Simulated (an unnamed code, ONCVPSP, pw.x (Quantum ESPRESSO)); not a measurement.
## From atom to crystal: ONCV potential for Mo

molybdenum (Mo), optimised norm-conserving Vanderbilt (ONCV), made with ONCVPSP 4.0.1.1 (patched build) (PBE, scalar-relativistic). Core [Kr], reference 4d5 5s1. Waves: 5s: rc 3.10 bohr, ncon 4, nbas 8, qcut 2.6 1/bohr, 2 projectors, debl 4 Ha; p scattering state at 0.35 Ha: rc 2.40 bohr, ncon 5, nbas 10, qcut 2.8 1/bohr, 2 projectors, debl 2.1 Ha; 4d: rc 2.15 bohr, ncon 4, nbas 9, qcut 7.3 1/bohr, 2 projectors, debl 1.7 Ha. Local part: polynomial inside 1.75 bohr (lpopt 5, dvloc0 0 Ha). Core correction: Teter function, fcfact 5.75, rcfact 1.5.

Atomic tests: cutoffs needed: 17 Ha and 20 Ha (the cutoffs (Ha) at which the residual kinetic energy of the hardest occupied pseudo-wave falls to 1 and 0.1 mHa per electron) The cutoffs count occupied waves only; projector 2 of the p channel, the hardest unoccupied one, needs 73 Ha at the loose tolerance.; ghost test: no bound ghost flagged; GHOST(+) flagged for s at 52.7 eV, p at 64.8 eV, p at 218.3 eV, p at 521.5 eV; largest excitation error: -751 meV (all-electron minus pseudo) for 4d3 5s0, out of 4 test configurations.

Crystal test: fcc Mo in pw.x 7.5, no spin, 14³ k-points, Fermi–Dirac smearing 0.01 Ry, cutoffs 50/200 Ry. The reference is all-electron LAPW (unnamed code) with the same functional, mesh and smearing; V0 and B0 come from Birch–Murnaghan fits to the pressures at five volumes. Errors are pseudo minus all-electron; Δ is the rms difference of the E(V) curves that follow from these fits, minima aligned, over ±6 % about the mean V0. Mesh and smearing are coarse, so the numbers serve the comparison and aren't converged zero-temperature values; the lattice is a test structure that the element need not adopt.

All-electron: a0 = 4.005 Å (V0 = 16.06 Å³/atom), B0 = 235.3 GPa.

Task: How far does the potential miss the all-electron equation of state?

Result: mean pressure error (GPa): -4.82; a0 (Å): 3.976; a0 error (%): -0.72; B0 error (%): -4.8; Δ (meV/atom): 17.6. The largest radius (3.10 bohr) exceeds half the bond length (2.67 bohr), so the spheres overlap, which is one possible source of error among others. This is a poor potential for the solid.

| V (Å³/atom) | P all-electron (GPa) | P pseudo (GPa) |
| --- | --- | --- |
| 15.226 | 13.93 | 7.50 |
| 15.626 | 6.76 | 1.25 |
| 16.027 | 0.44 | -4.26 |
| 16.428 | -5.13 | -9.15 |
| 16.828 | -10.04 | -13.48 |

Task: At the middle volume, how do free energy and pressure move when the wave cutoff is lowered (ecutrho kept at four times it)?

Result:

```tsv
cutoff (Ry)	shift of F (meV/atom)	shift of P (GPa)
22	+2691.2	-78.60
30	+472.5	-15.35
40	+71.7	-3.95
```

Input at the middle volume:

```
&control
  calculation='scf', prefix='x', pseudo_dir='./', outdir='./tmp', tstress=.true., disk_io='low'
/
&system
  ibrav=0, nat=1, ntyp=1, ecutwfc=50, ecutrho=200, nbnd=10,
  occupations='smearing', smearing='fd', degauss=0.01
/
&electrons
  conv_thr=1e-09, mixing_beta=0.4, electron_maxstep=70
/
ATOMIC_SPECIES
Mo 1.0 Mo.UPF
CELL_PARAMETERS angstrom
  0.00000000 2.00112437 2.00112437
  2.00112437 0.00000000 2.00112437
  2.00112437 2.00112437 0.00000000
ATOMIC_POSITIONS crystal
Mo 0.0000 0.0000 0.0000
K_POINTS automatic
14 14 14 0 0 0
```

```bash
pw.x < Mo.scf.in > Mo.scf.out
```

Lines of the output:

```
Message from routine setup:
     using ibrav=0 with symmetry is DISCOURAGED, use correct ibrav instead
     lattice parameter (alat)  =       5.3480  a.u.
     unit-cell volume          =     108.1556 (a.u.)^3
     number of electrons       =         6.00
     number of Kohn-Sham states=           10
     kinetic-energy cutoff     =      50.0000  Ry
     charge density cutoff     =     200.0000  Ry
     scf convergence threshold =      1.0E-09
     Exchange-correlation= PBE
     number of k points=   104  Fermi-Dirac smearing, width (Ry)=  0.0100
     iteration #  1     ecut=    50.00 Ry     beta= 0.40
     total energy              =     -21.76630682 Ry
     estimated scf accuracy    <       0.12237232 Ry
     iteration #  2     ecut=    50.00 Ry     beta= 0.40
     total energy              =     -21.76915822 Ry
     estimated scf accuracy    <       0.01426146 Ry
     iteration #  3     ecut=    50.00 Ry     beta= 0.40
     total energy              =     -21.77252734 Ry
     estimated scf accuracy    <       0.00023346 Ry
     iteration #  4     ecut=    50.00 Ry     beta= 0.40
     c_bands:  1 eigenvalues not converged
     c_bands:  1 eigenvalues not converged
     c_bands:  1 eigenvalues not converged
     c_bands:  1 eigenvalues not converged
     c_bands:  1 eigenvalues not converged
     c_bands:  1 eigenvalues not converged
     total energy              =     -21.77269838 Ry
     estimated scf accuracy    <       0.00010660 Ry
     iteration #  5     ecut=    50.00 Ry     beta= 0.40
     total energy              =     -21.77272345 Ry
     estimated scf accuracy    <       0.00000906 Ry
     iteration #  6     ecut=    50.00 Ry     beta= 0.40
     total energy              =     -21.77272621 Ry
     estimated scf accuracy    <       0.00000029 Ry
     iteration #  7     ecut=    50.00 Ry     beta= 0.40
     total energy              =     -21.77272648 Ry
     estimated scf accuracy    <          1.1E-09 Ry
     iteration #  8     ecut=    50.00 Ry     beta= 0.40
     the Fermi energy is    13.4229 ev
!    total energy              =     -21.77272649 Ry
     estimated scf accuracy    <          9.9E-10 Ry
     smearing contrib. (-TS)   =      -0.00576598 Ry
     The total energy is F=E-TS. E is the sum of the following terms:
     one-electron contribution =      10.76906674 Ry
     hartree contribution      =       0.42849419 Ry
     xc contribution           =     -11.14094950 Ry
     ewald contribution        =     -21.82357193 Ry
     convergence has been achieved in   8 iterations
          total   stress  (Ry/bohr**3)                   (kbar)     P=      -42.58
```

The run at the middle volume (104 k-points, 8 iterations) took about 15 s on one core of a shared host (Neoverse-N1, 64 threads, 124 GiB, load 51).
